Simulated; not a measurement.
**K2S (antifluorite): gap against strain (xy shear, engineering strain (angle))**

Antifluorite K2S, relaxed with r2SCAN, then strained (xy shear, engineering strain (angle); angles, axes as in the cell below) with the atoms relaxed again within the symmetry that is left. It is cubic, Fm-3m (No. 225); a = 7.406 Å in the conventional setting, 33.84 Å³ an atom. Around S lie 8 K at 3.21 Å; around K lie 4 S at 3.21 Å. Calculated for a static, non-magnetic cell.

```
S K
1.0
     0.00000    3.70276    3.70276
     3.70276    0.00000    3.70276
     3.70276    3.70276    0.00000
S K
1 2
Direct
  0.00000 0.00000 0.00000
  0.25000 0.25000 0.25000
  0.75000 0.75000 0.75000
```

Gaps are the least over each mesh (PBE 6×6×6, r2SCAN 6×6×6, HSE06 4×4×4 when unstrained) and the special points, which keep their unstrained names; stress is the change from the unstrained cell, compression positive.

```
strain (%)  gap, PBE (eV)  gap, r2SCAN (eV)  gap, HSE06 (eV)  edges, HSE06  xy stress, r2SCAN (GPa)  energy rise, r2SCAN (meV/atom)
     -2.71          2.356             2.729            3.285         X → Γ                    +0.24                             0.7
      -2.0          2.363             2.736            3.292         X → Γ                    +0.18                             0.4
      -1.5          2.368             2.740            3.296         X → Γ                    +0.13                             0.2
      -1.0          2.372             2.745            3.301         X → Γ                    +0.09                             0.1
       0.0          2.381             2.754            3.309         X → Γ                     0.00                             0.0
```

The meshes of the hybrids are coarse, so their gaps aren't converged to the digits shown.

Wall time of the runs with 3 atoms in the input: PBE single point (5 runs), 1.1 to 3 s each; r2SCAN single point (5 runs), 2 to 7.2 s each; HSE06 single point (5 runs), 22 to 55 s each. They ran on 2 to 4 threads of Arm Neoverse V2 or Intel Xeon 6975P-C (Granite Rapids), where recorded. Launch command of the longest: `dft run input.yaml --threads 2 --pin off --max-ram 2211MiB --backend cpu --events-out ev --progress --plain --runs-dir out`. This isn't a like-for-like benchmark. Some hosts were shared, and the program was a development build.
